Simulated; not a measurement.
Method: DFT PBE, scalar-relativistic, plane waves, PAW. Cutoff 420 eV, Γ-centred meshes of about 0.25 Å⁻¹ or finer for metals and 0.3 Å⁻¹ for insulators (2π included), Gaussian smearing. No spin polarisation.

Temperature and zero-point effects are left out.

Compare these two cells of MoW2C4, each relaxed at this level.

1.

Space group I4/mmm (No. 139). a = 4.277 Å, b = 4.277 Å, c = 8.508 Å, α = 90.00°, β = 90.00°, γ = 90.00°
| atom | site | symmetry | x | y | z |
| --- | --- | --- | --- | --- | --- |
| Mo | 2a | 4/mmm | 0.0000 | 0.0000 | 0.0000 |
| W | 4d | -4m2 | 0.5000 | 0.0000 | 0.2500 |
| C | 4e | 4mm | 0.5000 | 0.5000 | 0.2397 |
| C | 4c | mmm. | 0.5000 | 0.0000 | 0.0000 |

2.

Space group P4/mmm (No. 123). a = 4.290 Å, b = 4.290 Å, c = 4.279 Å, α = 90.00°, β = 90.00°, γ = 90.00°
```tsv
atom	site	symmetry	x	y	z
Mo	1c	4/mmm	0.5000	0.5000	0.0000
W	2e	mmm.	0.0000	0.5000	0.5000
C	2f	mmm.	0.0000	0.5000	0.0000
C	1b	4/mmm	0.0000	0.0000	0.5000
C	1d	4/mmm	0.5000	0.5000	0.5000
```

Question: Which is lower in energy, and by how much?

Answer: Cell 1 is lower, by 94 meV/atom. Cell 1 has space group I4/mmm (No. 139), 11.1 Å³/atom and no gap on its mesh; cell 2 has space group P4/mmm (No. 123), 11.3 Å³/atom and no gap. Counting C atoms around Mo and W (those within 1.25 times the shortest such distance or 1.15 times the sum of covalent radii), cell 1 and cell 2 both have Mo 6, W 6. Even the lower one lies +0.47 eV/atom against the reference forms of the elements (uncorrected), so neither is stable at this level. Both come from trial cells of a structure search.

Spin–orbit coupling, which can matter for W, is left out. Trial moments fell under 0.15 μB along the way in I4/mmm and P4/mmm; another start might hold them. Cell 1 has imaginary phonons (to 68i cm⁻¹ on its k mesh, which matters in a metal), so it may be a saddle point. A kick in its own cell came back all the same. With atoms moved at random, cell 2 came back.

Wall time of the runs, where recorded: PBE single point (2 runs, 7 atoms), 11 to 18 s each on one thread; PBE cell relaxation (2 runs, 7 atoms), 52 to 54 s each on one thread; PBE phonon run, 16 min on 3 threads. They ran on Intel Xeon at 2.7 GHz. Launch command of the longest: `dft run input.yaml --threads 3 --pin off --max-ram 7680MiB --backend cpu --events-out ev --progress --plain --runs-dir out`. This isn't a like-for-like benchmark. The hosts were shared, so the times are rough. The program was a development build.
